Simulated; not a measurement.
Level of theory: DFT PBE, scalar-relativistic, plane waves, PAW. All cells share a 420 eV cutoff and Γ-centred k meshes spaced about 0.3 Å⁻¹ or finer (0.25 for metals, 2π included). Collinear spin where magnetic atoms keep a moment.

Temperature and zero-point effects are left out.

Two relaxed structures of MnAl2B3:

1. (ferromagnetic moments up to 0.9 μB)

```
CELL_PARAMETERS angstrom
4.87413 -3.83852 0.00000
4.87413 3.83852 0.00000
0.00000 0.00000 2.97339
ATOMIC_POSITIONS crystal
Mn 0.14372 0.85628 0.25000
Mn 0.85628 0.14372 0.75000
Al 0.50913 0.81382 0.75000
Al 0.81382 0.50913 0.25000
Al 0.18618 0.49087 0.75000
Al 0.49087 0.18618 0.25000
B 0.78079 0.89915 0.25000
B 0.89915 0.78079 0.75000
B 0.43750 0.56251 0.25000
B 0.56251 0.43750 0.75000
B 0.21921 0.10085 0.75000
B 0.10085 0.21921 0.25000
```

2. (ferromagnetic moments up to 2.0 μB)

```
CELL_PARAMETERS angstrom
2.95530 0.00000 0.00000
-1.47765 2.55936 0.00000
0.00000 0.00000 15.80645
ATOMIC_POSITIONS crystal
Mn 0.00000 0.00000 0.69931
Mn 0.00000 0.00000 0.30069
Al 0.00000 0.00000 0.89469
Al 0.00000 0.00000 0.10531
Al 0.66667 0.33333 0.57302
Al 0.33333 0.66667 0.42698
B 0.66667 0.33333 0.79242
B 0.33333 0.66667 0.79225
B 0.33333 0.66667 0.20758
B 0.66667 0.33333 0.20775
B 0.33333 0.66667 0.00007
B 0.66667 0.33333 0.99992
```

Problem. Which form is favoured at zero pressure, and by what margin per atom?

Solution. Cell 2 is lower, by 32 meV/atom. Cell 1 has space group Cmcm (No. 63), 9.3 Å³/atom and no gap on its mesh; cell 2 has space group P-3m1 (No. 164), 10.0 Å³/atom and no gap. Counting B atoms around Al and Mn (those within 1.25 times the shortest such distance or 1.15 times the sum of covalent radii, 1.27 where that leaves under three; a plus sign parts nearer from farther groups; the shortest distance is added where it exceeds 1.18 times the sum of covalent radii; a slash parts the counts of unlike sites), cell 1 has Mn 7, Al 7 and cell 2 has Mn 6, Al 1+3 from 3.5 Å/12. Cell 1 holds B–B chains (shortest 1.74 Å); cell 2 holds B–B nets (shortest 1.71 Å). The lower one is the more open, so pressure narrows the difference. In cell 1, around Mn lie 7 B at 2.20–2.26 Å, 2 Mn at 2.66 Å and 4 Al at 2.67 Å; around Al lie 7 B at 2.21–2.40 Å and 2 Mn at 2.67 Å; B on a site of symmetry m has 2 B at 1.74 Å, 3 Mn at 2.20–2.25 Å, 1 Al at 2.21 Å and 3 Al at 2.38–2.40 Å; 1 more site not described. In cell 2, around Mn lie 6 B at 2.25 Å and 3 Al at 2.63 Å; Al on its first site has 12 B at 2.35–2.38 Å; B on its first site is surrounded by 3 B at 1.71 Å, 3 Mn at 2.25 Å and 3 Al at 2.35 Å; 3 more sites not described. Both come from trial cells of a structure search, whose lowest cell (P-3m1, 10.3 Å³/atom) lies 15 meV/atom below the lower of the two.

Another magnetic order may lie lower. Cells relaxed within their symmetry can be saddle points. Some structure types and database cells were kept out of the candidates from the start, so a known form may be missing.

Time and hardware: 3 of the runs behind this (PBE cell relaxation; inputs of 12 atoms) took 92 s to 3.6 min of wall time each, on one thread of Intel Xeon 6975P-C (Granite Rapids). Launch command: `dft run input.yaml --threads 1 --pin off --max-ram 2560MiB --backend cpu --events-out ev --progress --plain --runs-dir out`. The hosts were shared, so the times are rough. The program was a development build.
